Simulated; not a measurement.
All numbers below come from DFT PBE, scalar-relativistic, plane waves, PAW. Cutoff 420 eV, Γ-centred meshes of about 0.25 Å⁻¹ or finer for metals and 0.3 Å⁻¹ for insulators (2π included), Gaussian smearing. No spin polarisation. Cell and atoms relax within the symmetry of the start, first on a coarse mesh.

One candidate of a structure search for ZnCdS2 was a cell proposed by chemical analogy (P3m1), with a guessed size:

```cif
data_structure
_symmetry_space_group_name_H-M 'P3m1'
_symmetry_Int_Tables_number 156
_cell_length_a 3.9800
_cell_length_b 3.9800
_cell_length_c 6.5000
_cell_angle_alpha 90.000
_cell_angle_beta 90.000
_cell_angle_gamma 120.000
_cell_volume 89.17
loop_
_atom_site_label
_atom_site_type_symbol
_atom_site_symmetry_multiplicity
_atom_site_Wyckoff_symbol
_atom_site_fract_x
_atom_site_fract_y
_atom_site_fract_z
_atom_site_occupancy
Zn1 Zn 1 b 0.33333 0.66667 0.00000 1
Cd1 Cd 1 c 0.66667 0.33333 0.50000 1
S1 S 1 c 0.66667 0.33333 0.87500 1
S2 S 1 b 0.33333 0.66667 0.37500 1
```

**Question.** What does it relax into?

**Answer.** It goes from P3m1 at 22.3 Å³/atom to P3m1 at 23.0 Å³/atom. Conventional cell: a = 4.005 Å, c = 6.625 Å. Zn has 4 S at 2.35–2.42 Å; Cd has 4 S at 2.52–2.56 Å; S on its first site has 3 Zn at 2.42 Å and 1 Cd at 2.56 Å; S on its second site has 1 Zn at 2.35 Å and 3 Cd at 2.52 Å.

```cif
data_structure
_symmetry_space_group_name_H-M 'P 1'
_symmetry_Int_Tables_number 1
_cell_length_a 4.0051
_cell_length_b 4.0051
_cell_length_c 6.6252
_cell_angle_alpha 90.000
_cell_angle_beta 90.000
_cell_angle_gamma 120.000
_cell_volume 92.04
loop_
_atom_site_label
_atom_site_type_symbol
_atom_site_fract_x
_atom_site_fract_y
_atom_site_fract_z
_atom_site_occupancy
Zn1 Zn 0.33333 0.66667 0.99936 1
Cd1 Cd 0.66667 0.33333 0.50518 1
S1 S 0.66667 0.33333 0.89114 1
S2 S 0.33333 0.66667 0.35431 1
```

**Question.** Compare it with the best structure found for ZnCdS2 at this level.

**Answer.** It lies 26 meV/atom above the lowest cell, which is no proven ground state. Space group Pna2_1 (No. 33), orthorhombic, a = 6.932 Å, b = 8.055 Å, c = 6.564 Å. Zn has 4 S at 2.36–2.37 Å; Cd is surrounded by 4 S at 2.56–2.57 Å; S on its first site has 2 Zn at 2.37 Å and 2 Cd at 2.57 Å; S on its second site has 2 Zn at 2.36–2.37 Å and 2 Cd at 2.56 Å. Counting S atoms around Cd and Zn (those within 1.25 times the shortest such distance or 1.15 times the sum of covalent radii), the guess's end and the lowest cell both have Zn 4, Cd 4. The lowest cell has 22.9 Å³/atom and a gap of 1.49 eV on its mesh, against a gap of 1.32 eV for the guess's end.

Kohn–Sham gaps at this level usually fall short of measured ones. The guess's end is held by its symmetry and can be a saddle point. Some structure types and database cells were kept out of the candidates from the start, so a known form may be missing.

Run times: 3 of the runs behind this (PBE cell relaxation; inputs of 4 to 16 atoms) needed 17 s to 2.4 min of wall time each, on 1 to 4 threads of AMD EPYC 7571. Launch command of the longest: `dft run input.yaml --threads 1 --pin off --max-ram 2560MiB --backend cpu --events-out ev --progress --plain --runs-dir out`. The hosts were shared with other jobs. The program was a development build.
